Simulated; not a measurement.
The calculation used DFT PBE, scalar-relativistic, plane waves, PAW. Settings: cutoff 420 eV, Γ-centred meshes spaced at most about 0.3 Å⁻¹, and about 0.25 Å⁻¹ or finer for metals (2π included), Gaussian smearing. No spin polarisation.

Each guess is relaxed in cell and atoms at zero pressure, on a coarse mesh first where it starts far from rest and then on a converged one. The steps can't lower the symmetry of the start, but it can rise. Energies are static (0 K, no zero-point motion).

Two unrelaxed guesses for Ca4Br:

A.

```cif
data_structure
_symmetry_space_group_name_H-M 'P6/mmm'
_symmetry_Int_Tables_number 191
_cell_length_a 5.9039
_cell_length_b 5.9039
_cell_length_c 5.0035
_cell_angle_alpha 90.000
_cell_angle_beta 90.000
_cell_angle_gamma 120.000
_cell_volume 151.04
loop_
_atom_site_label
_atom_site_type_symbol
_atom_site_symmetry_multiplicity
_atom_site_Wyckoff_symbol
_atom_site_fract_x
_atom_site_fract_y
_atom_site_fract_z
_atom_site_occupancy
Ca1 Ca 3 g 0.50000 0.00000 0.50000 1
Ca2 Ca 1 b 0.00000 0.00000 0.50000 1
Br1 Br 1 a 0.00000 0.00000 0.00000 1
```

B.

```cif
data_structure
_symmetry_space_group_name_H-M 'R-3m:H'
_symmetry_Int_Tables_number 166
_cell_length_a 5.5105
_cell_length_b 5.5105
_cell_length_c 14.3392
_cell_angle_alpha 90.000
_cell_angle_beta 90.000
_cell_angle_gamma 120.000
_cell_volume 377.08
loop_
_atom_site_label
_atom_site_type_symbol
_atom_site_symmetry_multiplicity
_atom_site_Wyckoff_symbol
_atom_site_fract_x
_atom_site_fract_y
_atom_site_fract_z
_atom_site_occupancy
Ca1 Ca 9 e 0.50000 0.00000 0.00000 1
Ca2 Ca 3 a 0.00000 0.00000 0.00000 1
Br1 Br 3 b 0.66667 0.33333 0.83333 1
```

**Question.** Where do they end, and which end is lower?

**Answer.** B ends lower, by 0.32 eV/atom. A: P6/mmm at 30.2 Å³/atom → P6/mmm at 58.2 Å³/atom; B: R-3m at 25.1 Å³/atom → Pm-3m at 40.2 Å³/atom. Counting Ca atoms around Br (those within 1.25 times the shortest such distance or 1.15 times the sum of covalent radii, 1.27 where that leaves under three), the end of A has Br 2 and the end of B has Br 6. End of A. Conventional cell: a = 7.790 Å, c = 5.536 Å. Ca on a site of symmetry mmm is surrounded by 6 Ca at 3.90 Å; around Ca on a site of symmetry 6/mmm lie 2 Br at 2.77 Å and 6 Ca at 3.90 Å; Br has 2 Ca at 2.77 Å. End of B. Conventional cell: a = 5.859 Å. Ca on a site of symmetry 4/mmm has 2 Br at 2.93 Å and 12 Ca at 4.14 Å; Ca on a site of symmetry m-3m has 12 Ca at 4.14 Å; around Br lie 6 Ca at 2.93 Å.

Cells without such a test can be saddle points. Shaken at random and relaxed again, the end of B came back. A magnetic state wasn't ruled out in cells without spin, among them Pm-3m, P6/mmm.
